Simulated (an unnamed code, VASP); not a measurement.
This is a calculation of CuO for the unnamed code.

The input input.yaml:

```yaml
crystal:
  lattice:
    - [3.3312928712, 0.0, 0.0]
    - [-1.6656464306, 2.8849842492, 0.0]
    - [0.0, 0.0, 5.4558885767]
  atoms:
    - { symbol: Cu, position: [0.6666666667, 0.3333333333, 0.0] }
    - { symbol: Cu, position: [0.3333333333, 0.6666666667, 0.5] }
    - { symbol: O, position: [0.6666666667, 0.3333333333, 0.6252] }
    - { symbol: O, position: [0.3333333333, 0.6666666667, 0.1252] }
hamiltonian:
  xc: pbesol
  pseudopotentials: { kind: paw }
kpoints:
  mp_grid: { grid: [9, 9, 5] }
scf:
  occupations: { method: fermi_dirac, width: 0.05 }
output:
  forces: true
  stress: true
  eigenvalues: true
```

Potentials or basis: unnamed-code PAW.

The run is started by

```sh
$ dft run input.yaml --threads 2 --pin off --max-ram 5632MiB --backend cpu --events-out ev --progress --plain --runs-dir out
```

Problem. Translate it to VASP 6.6.1. Potentials there: VASP PAW PBE potentials, release 64 (Cu, O).

Solution. As run (the cutoff follows the program's own potentials):

The input INCAR:

```
ALGO = Normal ; EDIFF = 1E-7
ENCUT = 520 ; GGA = PS
ISIF = 2 ; ISMEAR = -1
LASPH = T ; LCHARG = F
LREAL = F ; LWAVE = F
NBANDS = 25 ; NELM = 100
PREC = Accurate ; SIGMA = 0.05
```

KPOINTS

```
k-points
0
Gamma
  9 9 5
```

The input POSCAR:

```
CuO
1.0
    3.3312928712      0.0000000000      0.0000000000
   -1.6656464306      2.8849842492      0.0000000000
    0.0000000000      0.0000000000      5.4558885767
Cu O
2 2
Direct
    0.6666666667      0.3333333333      0.0000000000
    0.3333333333      0.6666666667      0.5000000000
    0.6666666667      0.3333333333      0.6252000000
    0.3333333333      0.6666666667      0.1252000000
```

Potentials or basis: VASP PAW PBE potentials, release 64 (Cu, O).

Launch:

```console
$ cat potpaw_PBE.64/Cu/POTCAR potpaw_PBE.64/O/POTCAR > POTCAR
$ mpirun -np 1 vasp_std > vasp.out
```

Both were run:

|  | VASP | unnamed code | unnamed code less VASP |
| --- | --- | --- | --- |
| gap on the k mesh at the Fermi level (eV) | none | none | - |
| pressure (GPa) | -17.6 | -18.0 | -0.39 |
| largest component of the traceless stress (GPa) | 0.70 | 0.72 | +0.023 |
| rms of the force components (eV/Å) | 0.032 | 0.032 | +0.0008 |

Atom by atom the forces differ by 0.001 eV/Å (rms over components). A gap of «none» marks a metal or a gap that the smearing closes. The two sets of potentials don't hold the same shells in valence.

Caveats: the run has no spin polarisation; semilocal functionals often make such compounds metallic where correlation or magnetic order opens a gap, which also shifts bond lengths; so large a pressure means that the cell lies far from this level's equilibrium, or that cutoff or potentials fall short (VASP); the potentials were made for another functional, which shifts forces and pressure (VASP); the pressure holds a Pulay correction of +0.6 GPa for the finite cutoff (unnamed code); the PAW data sets come from PBE, with cores solved anew for the run's functional, which leaves a small shift of forces and pressure (unnamed code).

How long it took:

- unnamed code: 2.4 s of wall time on 2 threads of an Arm Neoverse V2, started by `dft run input.yaml --threads 2 --pin off --max-ram 5632MiB --backend cpu --events-out ev --progress --plain --runs-dir out`.

Each time is that of a single run on a shared host, so it is rough. A run may also have computed things that aren't shown. The unnamed code was a development build.
